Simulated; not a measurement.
Method: DFT PBE, scalar-relativistic, plane waves, PAW. Cutoff 420 eV, Γ-centred meshes of about 0.25 Å⁻¹ or finer for metals and 0.3 Å⁻¹ for insulators (2π included), Gaussian smearing. These runs have no spin polarisation.

Temperature and zero-point effects are left out.

Two relaxed structures of La4NbO3:

A.

```cif
data_structure
_symmetry_space_group_name_H-M 'Pmm2'
_symmetry_Int_Tables_number 25
_cell_length_a 3.9864
_cell_length_b 8.6102
_cell_length_c 5.6530
_cell_angle_alpha 90.000
_cell_angle_beta 90.000
_cell_angle_gamma 90.000
_cell_volume 194.03
loop_
_atom_site_label
_atom_site_type_symbol
_atom_site_symmetry_multiplicity
_atom_site_Wyckoff_symbol
_atom_site_fract_x
_atom_site_fract_y
_atom_site_fract_z
_atom_site_occupancy
La1 La 1 a 0.00000 0.00000 0.10443 1
La2 La 2 h 0.50000 0.71901 0.47314 1
La3 La 1 b 0.00000 0.50000 0.99439 1
Nb1 Nb 1 c 0.50000 0.00000 0.71118 1
O1 O 2 g 0.00000 0.71183 0.24617 1
O2 O 1 d 0.50000 0.50000 0.75138 1
```

B.

```cif
data_structure
_symmetry_space_group_name_H-M 'R-3m:H'
_symmetry_Int_Tables_number 166
_cell_length_a 3.7164
_cell_length_b 3.7164
_cell_length_c 44.9434
_cell_angle_alpha 90.000
_cell_angle_beta 90.000
_cell_angle_gamma 120.000
_cell_volume 537.57
loop_
_atom_site_label
_atom_site_type_symbol
_atom_site_symmetry_multiplicity
_atom_site_Wyckoff_symbol
_atom_site_fract_x
_atom_site_fract_y
_atom_site_fract_z
_atom_site_occupancy
La1 La 6 c 0.33333 0.66667 0.77628 1
La2 La 6 c 0.33333 0.66667 0.96618 1
Nb1 Nb 3 b 0.66667 0.33333 0.83333 1
O1 O 6 c 0.33333 0.66667 0.91508 1
O2 O 3 a 0.00000 0.00000 0.00000 1
```

Question: Which is lower in energy, and by how much?

Answer: A is lower, by 7 meV/atom. A has space group Pmm2 (No. 25), 24.3 Å³/atom and no gap on its mesh; B has space group R-3m (No. 166), 22.4 Å³/atom and no gap. Counting O atoms around La and Nb (those within 1.25 times the shortest such distance or 1.15 times the sum of covalent radii, 1.27 where that leaves under three; a plus sign parts nearer from farther groups; the shortest distance is added where it exceeds 1.18 times the sum of covalent radii; a slash parts the counts of unlike sites), A has La 2/3/4, Nb 10 from 4.1 Å and B has La 3/1+3, Nb 6 from 4.3 Å. The lower one is the more open, so pressure narrows the difference. Both come from trial cells of a structure search, whose lowest cell (R-3m, 20.1 Å³/atom) lies 118 meV/atom below the lower of the two.

For metals, differences of a few meV/atom aren't resolved. In Pmm2, R-3m an odd number of electrons in the primitive cell allows no gap without spin; a larger cell or a magnetic state could open one. A magnetic state wasn't ruled out in cells without spin, among them Pmm2, R-3m. Cells relaxed within their symmetry can be saddle points. Some candidate types were left out of the draw beforehand, so a known form may be missing.

Time and hardware: 3 of the runs behind this (PBE cell relaxation; inputs of 8 atoms) took 15 to 18 min of wall time each, on one thread of Arm Neoverse V1. Launch command: `dft run input.yaml --threads 1 --pin off --max-ram 2560MiB --backend cpu --events-out ev --progress --plain --runs-dir out`. The hosts were shared, so the times are rough. The program was a development build.
